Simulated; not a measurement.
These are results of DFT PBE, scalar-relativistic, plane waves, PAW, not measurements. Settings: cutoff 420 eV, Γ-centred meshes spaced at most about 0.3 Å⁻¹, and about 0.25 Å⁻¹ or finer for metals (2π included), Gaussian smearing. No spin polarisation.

Energies over the elements count from the elements' standard structures at the same level (O₂ as a molecule), with no fitted energy shifts.

These are static total energies at zero pressure. Only the structures computed here compete, so a lower one can exist. No dispersion correction is applied, so the spacing and binding between layers, chains or molecules are poorly described.

A search for Si3O2 gave 7 distinct relaxed structures. Coordination counts O atoms around Si (those within 1.25 times the shortest such distance or 1.15 times the sum of covalent radii, 1.27 where that leaves under three; the shortest distance is added where it exceeds 1.18 times the sum of covalent radii; a slash parts the counts of unlike sites). Cells relaxed within their symmetry can be saddle points.

**Question.** Which structure of Si3O2 came out lowest?

**Answer.** The one with space group P-3m1 (No. 164), reached from: anti-A-type sesquioxide type (P-3m1). It has a = 2.701 Å, c = 12.521 Å, 15.8 Å³/atom, no gap on the mesh. Si on a site of symmetry -3m has 6 O at 1.81 Å; around Si on a site of symmetry 3m lie 9 Si at 2.62–2.70 Å; O has 3 Si at 1.81 Å. Its energy over the elements is −1.20 eV/atom. A negative formation energy is needed for stability but isn't enough: competing phases decide. An observed structure of this formula, if there is one, may be missing.

```yaml
crystal:
  lattice:
    - [2.70144, 0.00000, 0.00000]
    - [-1.35072, 2.33952, 0.00000]
    - [0.00000, 0.00000, 12.52054]
  atoms:
    - { symbol: Si, position: [0.00000, 0.00000, 0.00000] }
    - { symbol: Si, position: [0.33333, 0.66667, 0.58385] }
    - { symbol: Si, position: [0.66667, 0.33333, 0.41615] }
    - { symbol: O, position: [0.33333, 0.66667, 0.07306] }
    - { symbol: O, position: [0.66667, 0.33333, 0.92694] }
```

**Question.** How much higher is the P-4m2 structure with 14.7 Å³/atom and coordination Si 2/4 from 2.5 Å (reached from: random cell)?

**Answer.** 0.90 eV/atom. It has no gap on its mesh. It holds Si–Si pairs (shortest 2.49 Å).

**Question.** How much higher is the P4mm structure with 12.4 Å³/atom and coordination Si 4/4 from 2.3 Å/4+4 from 3.1 Å (reached from: random cell)?

**Answer.** 0.34 eV/atom. It has no gap on its mesh. It holds Si–Si pairs (shortest 2.36 Å).

Some types were kept out of the candidates beforehand, so the set may lack a known form.
